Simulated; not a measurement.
# Zr/BP/HfB2: conductance for both polarities, part 3 of 6

Wanted: the change of resistance of Zr/BP/HfB2 with the barrier's polarity. The lower electrode is Zr hcp(0001), the upper one HfB2 AlB2(0001); the barrier is BP zinc blende(111) (whole bilayers). In the first transport cell, after relaxation, the nearest pair of electrode and barrier is Zr–P at 2.70 Å, along the normal, at the lower face and B–P at 2.99 Å, along the normal, too long for a bond, at the upper one. A gap without bonds adds to the barrier. All share a net of side 3.224 Å, which strains the lower electrode by -0.2 %, the upper one by +2.4 % and the barrier by +0.2 %, against typed lattice constants near PBE's. The first steps treat the bulk electrodes alone.

PBE DFT, plane waves, PAW files (the session's first sound run).

So far. Step 4 (Relaxing the interfaces, box 41.4 Å, polarity P face on …): The largest force component on a free atom ends at 0.0041 eV/Å. At one or more of this run's solves the program warned of density in the dipole ramp over its bound, where dipole, forces and levels can be off.

## 5. The open system: T(E), polarity P face on the lower electrode, gap between the electrodes 13.63 Å

This step: PBE DFT, plane waves, PAW files; ballistic transmission by layer matching between semi-infinite leads.

System of this step: Zr/BP/HfB2. The cell holds 42 atoms: 11 Zr, 4 P, 20 B and 7 Hf. Cell: a = 3.224 Å, b = 3.224 Å, c = 77.606 Å, α = 90.0°, β = 90.0°, γ = 120.0°. Regions: left electrode, 11 atoms (11 Zr); barrier, 8 atoms (4 P and 4 B); right electrode, 23 atoms (16 B and 7 Hf). Vacuum lies along c.

The relaxed core is set between ideal electrode layers (this cell holds 8 atomic planes between the electrodes; where that differs from the relaxed slab, whole periods were copied in or cut out without a new relaxation), which the solver continues as semi-infinite leads. A wide energy window on a coarse mesh (12×12) shows where the Fermi level lies against the barrier's bands; the projected density of states shows how far the metals' states reach in.

input.yaml

```yaml
crystal:
  lattice:
    - [3.224, 0.0, 0.0]
    - [-1.612, 2.7920659018, 0.0]
    - [0.0, 0.0, 77.6058850685]
  atoms:
    - { symbol: Zr, position: [0.33333333, 0.66666667, 0.090199345] }
    - { symbol: Zr, position: [0.0, 0.0, 0.1236126794] }
    - { symbol: Zr, position: [0.33333333, 0.66666667, 0.1570260137] }
    - { symbol: Zr, position: [0.0, 0.0, 0.1904393481] }
    - { symbol: Zr, position: [0.33333333, 0.66666667, 0.2238526825] }
    - { symbol: Zr, position: [0.0, 0.0, 0.2572660169] }
    - { symbol: Zr, position: [0.33333333, 0.66666667, 0.2906793513] }
    - { symbol: Zr, position: [0.0, 0.0, 0.3240926857] }
    - { symbol: Zr, position: [0.33333333, 0.66666667, 0.35750602] }
    - { symbol: Zr, position: [0.0, 0.0, 0.3909193544] }
    - { symbol: Zr, position: [0.33333333, 0.66666667, 0.4249124288] }
    - { symbol: P, position: [0.33333333, 0.66666667, 0.4597545088] }
    - { symbol: B, position: [0.66666667, 0.33333333, 0.4684614307] }
    - { symbol: P, position: [0.66666667, 0.33333333, 0.4938835199] }
    - { symbol: B, position: [0.0, 0.0, 0.5023170473] }
    - { symbol: P, position: [0.0, 0.0, 0.5277728486] }
    - { symbol: B, position: [0.33333333, 0.66666667, 0.5360429196] }
    - { symbol: P, position: [0.33333333, 0.66666667, 0.562200723] }
    - { symbol: B, position: [0.66666667, 0.33333333, 0.568108856] }
    - { symbol: B, position: [0.0, 0.0, 0.6003434686] }
    - { symbol: B, position: [0.33333333, 0.66666667, 0.6006728642] }
    - { symbol: Hf, position: [0.66666667, 0.33333333, 0.6215664744] }
    - { symbol: B, position: [0.0, 0.0, 0.6437383345] }
    - { symbol: B, position: [0.33333333, 0.66666667, 0.6437383345] }
    - { symbol: Hf, position: [0.66666667, 0.33333333, 0.6659101945] }
    - { symbol: B, position: [0.0, 0.0, 0.6880820546] }
    - { symbol: B, position: [0.33333333, 0.66666667, 0.6880820546] }
    - { symbol: Hf, position: [0.66666667, 0.33333333, 0.7102539146] }
    - { symbol: B, position: [0.0, 0.0, 0.7324257747] }
    - { symbol: B, position: [0.33333333, 0.66666667, 0.7324257747] }
    - { symbol: Hf, position: [0.66666667, 0.33333333, 0.7545976347] }
    - { symbol: B, position: [0.0, 0.0, 0.7767694948] }
    - { symbol: B, position: [0.33333333, 0.66666667, 0.7767694948] }
    - { symbol: Hf, position: [0.66666667, 0.33333333, 0.7989413548] }
    - { symbol: B, position: [0.0, 0.0, 0.8211132148] }
    - { symbol: B, position: [0.33333333, 0.66666667, 0.8211132148] }
    - { symbol: Hf, position: [0.66666667, 0.33333333, 0.8432850749] }
    - { symbol: B, position: [0.0, 0.0, 0.8654569349] }
    - { symbol: B, position: [0.33333333, 0.66666667, 0.8654569349] }
    - { symbol: Hf, position: [0.66666667, 0.33333333, 0.887628795] }
    - { symbol: B, position: [0.0, 0.0, 0.909800655] }
    - { symbol: B, position: [0.33333333, 0.66666667, 0.909800655] }
kpoints:
  mp_grid: { grid: [12, 12, 1] }
scf:
  occupations: { method: fermi_dirac, width: 0.1 }
  max_iter: 150
hamiltonian:
  xc: pbe
output:
  transmission:
    kmesh: [12, 12]
    e_range: [-2.5, 2.5]
    de: 0.1
    leads: [[4, 6], [30, 33]]
  dos: { projected: true, e_range: [-6, 5], de: 0.05 }
  write_potential: true
  write_density: true
  volumetric_format: npy
  elf: true
```

Launch:

```
> dft run input.yaml --threads 4 --pin off --max-ram 12288MiB --backend cpu --events-out ev --progress --plain --runs-dir out
```

Numbers of over 12 decimals in the logs are rounded to 6 here.

The program printed:

```text
[...]
Crystal: 42 atoms, lattice volume = 698.579 Å³
Basis set: ecut = 420 eV, 13903 PW (Γ)
Bands: 239, of which v1, the nominal top of the filled ones, is band 197 counted from 1 (196 counted from 0)
Symmetry: 6 space group operations
[...]
k-points: 19 of 144 (time reversal used)
[...]
SCF iter   1: F=—  HF=-162232.270272 eV  |F-HF|=—  |Δ(HF+E_count)|=         —  Δρ=1.37e-2  dr2=4.36e2  ethr=1.77e-3  ⟨swp⟩=8.7  Hψ=20555  notcnv=0  defer=34
[...]
SCF iter  11: F=-162231.097781 eV  HF=-162231.097781 eV  |F-HF|=3.95e-8  |Δ(HF+E_count)|=   2.11e-8  Δρ=1.25e-6  dr2=5.27e-8  ethr=1.00e-12  ⟨swp⟩=13.5  Hψ=42234  notcnv=0
SCF 1 converged in 11 iterations: F = -162231.097781 eV  dr2 = 5.27e-8
[...]
transmission: 143 of 1425 steps passed
transmission: 285 of 1425 steps passed
[...]
transmission: 1425 of 1425 steps passed
WARN: The input density's exchange-correlation potential varies sharply where the density is thin. Do not read a vacuum level from v_tot or v_xc, or from such a field of the output density. On a cell that repeats whose density bears no net charge and no dipole along the vacuum's axis use v_es (v_loc + v_h of the components); under efield.dipole_correction with no amplitude use v_es + v_field, which holds any external [...]
SCF converged after 11 iterations
Free energy (F): -162231.097781 eV
[...]
Internal energy: -162230.441596 eV  (E = F + TS)
E sigma→0 (E₀):  -162230.769688 eV
Entropy (-TS):   -0.656184 eV (-15.623 meV/atom)
Fermi energy:    11.777606 eV
[...]
--- Band table (eV; the first three rows and the last of 19) ---
  k-point 0: bands = [... 193 lower, 12.3670, 12.5149, 12.5334, 12.5334, 12.5395, 12.5395, 12.5696, 12.5984, ... 38 higher]
  k-point 1: bands = [... 193 lower, 12.2504, 12.2882, 12.3643, 12.4042, 12.4308, 12.4725, 12.5108, 12.5752, ... 38 higher]
  k-point 2: bands = [... 193 lower, 11.7524, 11.8543, 11.9541, 12.0108, 12.0644, 12.1400, 12.2698, 12.3181, ... 38 higher]
  k-point 18: bands = [... 193 lower, 11.4385, 11.6292, 11.6707, 11.6788, 11.7669, 11.7830, 11.7951, 11.8252, ... 38 higher]
--- Transmission ---
  basis      : 85 plane waves across, 75 finite elements along
  points     : 19, standing for a mesh of 12 x 12
  energies   : 51 from -2.500000 to 2.500000 eV about the Fermi level, 0.100000 eV apart; the leads are filled to 0.000000 eV, and channels, transmission and decay are at 0.000000 eV
  crystal 0  : Zr2, at the sites [4, 6], period 5.1861 Å, over 25.93 Å; its Hamiltonian steps by up to 68.6 meV: too much for a lead, lay more layers or, if its atoms are ordered, name the step of that order
    offset         : up to 0.0000 Å between an atom of the period and one for which it stands
    channels       : 7.916667e-1 a spin
    conductance    : none, the energies end too early or step too widely for 300 K: set another output.transmission.e_range or a lower de, or, where they end at an eighth of basis.ecutwfc, a higher one
    slowest decay  : 0.0521 /Å at (0.1667, 0.1667)
  crystal 1  : B2Hf1, at the sites [30, 33], period 3.4413 Å, over 24.09 Å; its Hamiltonian steps by up to 53.0 meV: too much for a lead, lay more layers or, if its atoms are ordered, name the step of that order
[...]
channels       : 3.541667e-1 a spin
[...]
slowest decay  : 0.0966 /Å at (0.2500, 0.1667)
  junction   : crystal 0 to crystal 1, 19.37 to 56.68 Å
    transmission   : 1.577963e-2 a spin
[...]
```

It took 7.7 min on 4 threads of Arm Neoverse V1, shared host; peak memory 5.5 GiB.

Numbers from this step:

```
free energy                                         : -162231.0978 eV
Fermi energy                                        : 11.78 eV
level to which the leads are filled                 : 0 eV from the Fermi level
transmission at the Fermi level (a spin, zone mean) : 0.01578
channels of the lower lead                          : 0.7917
channels of the upper lead                          : 0.3542
potential step in the lower lead                    : 68.6 meV
potential step in the upper lead                    : 53 meV
```

One spin. The transmission, zone mean by energy, zero at the Fermi level:

| energy (eV) | transmission, zone mean |
| --- | --- |
| -2.50 | 0.0177 |
| -2.40 | 0.0387 |
| -2.30 | 0.0461 |
| -2.20 | 0.0255 |
| -2.10 | 0.0287 |
| -2.00 | 0.0148 |
| -1.80 | 0.0620 |
| -1.70 | 0.00876 |
| -1.60 | 0.00508 |
| -1.40 | 0.0588 |
| -1.30 | 0.00729 |
| -1.10 | 0.0236 |
| -1.00 | 0.0631 |
| -0.90 | 0.0425 |
| -0.70 | 0.00701 |
| -0.60 | 0.00686 |
| -0.50 | 0.00640 |
| -0.30 | 0.00735 |
| -0.20 | 0.0113 |
| -0.10 | 0.0138 |
| 0.00 | 0.0158 |
| 0.10 | 0.0334 |
| 0.20 | 0.0311 |
| 0.30 | 0.0198 |
| 0.50 | 0.0180 |
| 0.60 | 0.00955 |
| 0.70 | 0.00955 |
| 0.90 | 0.00614 |
| 1.00 | 0.00814 |
| 1.10 | 0.00300 |
| 1.30 | 0.00239 |
| 1.40 | 0.00487 |
| 1.60 | 0.00215 |
| 1.70 | 0.00169 |
| 1.80 | 0.00192 |
| 2.00 | 0.00166 |
| 2.10 | 0.00217 |
| 2.20 | 0.00280 |
| 2.40 | 0.0128 |
| 2.50 | 0.0276 |

One spin. The open channels, zone mean by energy, zero at the Fermi level:

| energy (eV) | lower lead | upper lead |
| --- | --- | --- |
| -2.50 | 1.06 | 0.667 |
| -2.30 | 0.958 | 0.799 |
| -2.20 | 0.708 | 0.688 |
| -2.00 | 0.785 | 0.812 |
| -1.80 | 0.660 | 0.812 |
| -1.60 | 0.576 | 0.854 |
| -1.50 | 0.743 | 0.854 |
| -1.30 | 0.868 | 0.688 |
| -1.10 | 0.993 | 0.632 |
| -0.90 | 1.48 | 0.632 |
| -0.80 | 1.60 | 0.632 |
| -0.60 | 1.44 | 0.299 |
| -0.40 | 0.646 | 0.215 |
| -0.30 | 0.396 | 0.257 |
| -0.10 | 0.625 | 0.257 |
| 0.00 | 0.792 | 0.354 |
| 0.10 | 1 | 0.354 |
| 0.30 | 1.31 | 0.521 |
| 0.40 | 1.10 | 0.521 |
| 0.60 | 1.31 | 0.688 |
| 0.80 | 1.38 | 0.812 |
| 0.90 | 1.25 | 0.812 |
| 1.10 | 1.06 | 1.03 |
| 1.30 | 1.31 | 1.16 |
| 1.50 | 1.24 | 1.49 |
| 1.60 | 1.23 | 1.70 |
| 1.80 | 1.08 | 1.69 |
| 2.00 | 0.951 | 1.73 |
| 2.20 | 1.08 | 1.77 |
| 2.30 | 1.13 | 1.83 |
| 2.50 | 1.17 | 1.83 |

Transmission over k1 and k2. At 0.0000 eV from the Fermi level.

Ten even steps from '_' (0.000) to '@' (0.205):
```
________________________
________________________
________________________
__________**____________
________**@@@@**________
__________@@--@@________
__________**@@@@**______
______________**________
________________________
________________________
________________________
________________________
```
Columns: k1 (b1) from -0.5 to 0.417; rows upwards: k2 (b2) from -0.5 to 0.417.

Open channels of the lower lead over k1 and k2. At 0.0000 eV from the Fermi level.

Values, 12 rows by 12 columns:
```
0.00 0.00 0.00 0.00 0.00 0.00 0.00 0.00 2.00 2.00 2.00 2.00
2.00 0.00 0.00 0.00 0.00 0.00 0.00 0.00 2.00 2.00 2.00 2.00
2.00 0.00 0.00 0.00 0.00 0.00 0.00 0.00 0.00 2.00 2.00 2.00
2.00 0.00 0.00 0.00 2.00 2.00 2.00 0.00 0.00 0.00 2.00 2.00
0.00 0.00 0.00 0.00 2.00 2.00 2.00 2.00 0.00 0.00 0.00 0.00
0.00 0.00 0.00 0.00 2.00 2.00 2.00 2.00 2.00 0.00 0.00 0.00
0.00 0.00 0.00 0.00 0.00 2.00 2.00 2.00 2.00 0.00 0.00 0.00
2.00 2.00 2.00 0.00 0.00 0.00 2.00 2.00 2.00 0.00 0.00 0.00
2.00 2.00 2.00 2.00 0.00 0.00 0.00 0.00 0.00 0.00 0.00 0.00
2.00 2.00 2.00 2.00 2.00 0.00 0.00 0.00 0.00 0.00 0.00 0.00
0.00 2.00 2.00 2.00 2.00 0.00 0.00 0.00 0.00 0.00 0.00 0.00
0.00 0.00 2.00 2.00 2.00 0.00 0.00 0.00 2.00 2.00 2.00 0.00
```
Columns: k1 (b1) from -0.5 to 0.417; rows upwards: k2 (b2) from -0.5 to 0.417.

Open channels of the upper lead over k1 and k2. At 0.0000 eV from the Fermi level.

Ten even steps from '0' (0.00) to '9' (3.00):
```
000000003003
300060003000
000000000000
306006006033
000063360000
000003930000
000006336000
333060060060
000000000000
300030006000
030030000000
003030003030
```
Columns: k1 (b1) from -0.5 to 0.417; rows upwards: k2 (b2) from -0.5 to 0.417.

Projected DOS an atom over height of the atomic layer and energy from the Fermi level. Layers: Zr Zr Zr Zr Zr Zr Zr Zr Zr Zr Zr P B P B P B P B B2 Hf B2 Hf B2 Hf B2 Hf B2 Hf B2 Hf B2 Hf B2; projections on atoms miss part of the total, and the computed bands can run out at the top of the range; a column is the mean of 3 neighbouring layers, the last of those left over.

Ten even steps from '0' (0.00 states/eV) to '9' (1.77 states/eV), each cell a mean:
```
422211112120
433301223131
544300112120
655400123220
899500112110
999600101110
999600201011
866700200012
655400100014
988500201012
776510101013
555610212122
777521112121
555421222233
455322233331
121223244431
000132222222
000123222210
000123122210
000022122210
000012111111
000012111111
```
Columns: height of the atomic layer (Å) from 9.59 to 70.6 (not evenly spaced); rows upwards: energy from the Fermi level (eV) from -6 to 3.2.

ELF in the ca plane at fractional y = 0.667, with atoms of Zr and P and B within 0.2 Å of it. It is the smooth field of the valence electrons, not physical close to the nuclei.

Ten even steps from '0' (0.02) to '9' (0.91), each cell a mean:
```
64456764102566521246652122125653123214664212
64456763101466521246652133125653123214564213
42247885334788731267874111136775211125776311
10137865677678731367776322366666421256667531
00025313898103631452136534674126643576115753
00024202898002531452026544673026644576104764
10136755787568731366666422466567522357556632
32247986335799731368874111146775211125776311
```
Columns run along c (16.0 Å, from fractional 0.51 to 0.71 of the cell), rows up along a (3.2 Å). Atoms in or near the plane, at fractional coordinates: B at (0.54, 0.33), P at (0.56, 0.33), B at (0.60, 0.33), B at (0.64, 0.33), B at (0.69, 0.33).

Valence density in the ca plane at fractional y = 0.667, with atoms of Zr and P and B within 0.2 Å of it. It is the smooth field of the valence electrons, not physical close to the nuclei.

Values in units of 1e-1 e/Å³, 5 rows by 16 columns, each cell a mean:
```
2.7 3.6 2.9 1.1 3.3 1.9 1.4 3.6 5.5 6.2 3.6 3.5 8.0 3.5 3.7 6.1
1.9 3.5 3.8 2.0 4.8 2.2 1.7 4.3 4.2 4.2 4.2 3.6 5.0 3.5 4.2 4.2
0.7 3.4 6.2 5.8 5.5 3.0 2.4 6.1 3.2 2.7 5.8 4.6 2.2 4.5 5.9 2.7
0.6 3.3 5.9 7.0 3.7 3.1 2.7 5.5 3.3 2.7 5.6 4.8 2.1 4.8 5.6 2.7
1.4 3.5 4.9 3.1 6.1 2.5 1.9 5.2 3.3 3.0 4.9 3.8 3.0 3.8 4.9 3.0
```
Columns run along c (16.0 Å, from fractional 0.51 to 0.71 of the cell), rows up along a (3.2 Å). Atoms in or near the plane, at fractional coordinates: B at (0.54, 0.33), P at (0.56, 0.33), B at (0.60, 0.33), B at (0.64, 0.33), B at (0.69, 0.33).

Electrostatic potential energy in the ca plane at fractional y = 0.667, with atoms of Zr and P and B within 0.2 Å of it. With pseudopotentials it is smooth inside the atoms' cores, unlike the true potential.

Ten even steps from '0' (-47 eV) to '9' (15 eV), each cell a mean:
```
99988899999999999999998777889999876789999876
99988899999999999999998766889998876789999876
99998889999888999999999878899999887889999987
99999767887435899997679999997678999998668999
99998302784001699972038999983027999996114899
99998202673001699972028999983016999996004899
99998656886225899986568999997568999998557999
99998889998878999999999888899899888899889988
```
Columns run along c (16.0 Å, from fractional 0.51 to 0.71 of the cell; values clipped at the 3rd and 97th percentile), rows up along a (3.2 Å). Atoms in or near the plane, at fractional coordinates: B at (0.54, 0.33), P at (0.56, 0.33), B at (0.60, 0.33), B at (0.64, 0.33), B at (0.69, 0.33).

At the Fermi level the transmission is 0.016, as a zone mean for one spin on this coarse mesh. At the Fermi level the layers of this cell's barrier hold from 0.025 to 0.92 states an eV and atom. In the worse lead the potential repeats within 69 meV, which the program flags as too much for a lead, so G carries that doubt.

(Continued in part 4 of 6.)

[Logs are printed without paths, hosts, clocks, repeated set-up lines and the standing remarks that a program may print on its own settings, such as how far it seeks lower states.]

[Hosts, paths, dates, database ids (printed as entryN), source tags and the programs' standing remarks are cut or masked in the printed files.]
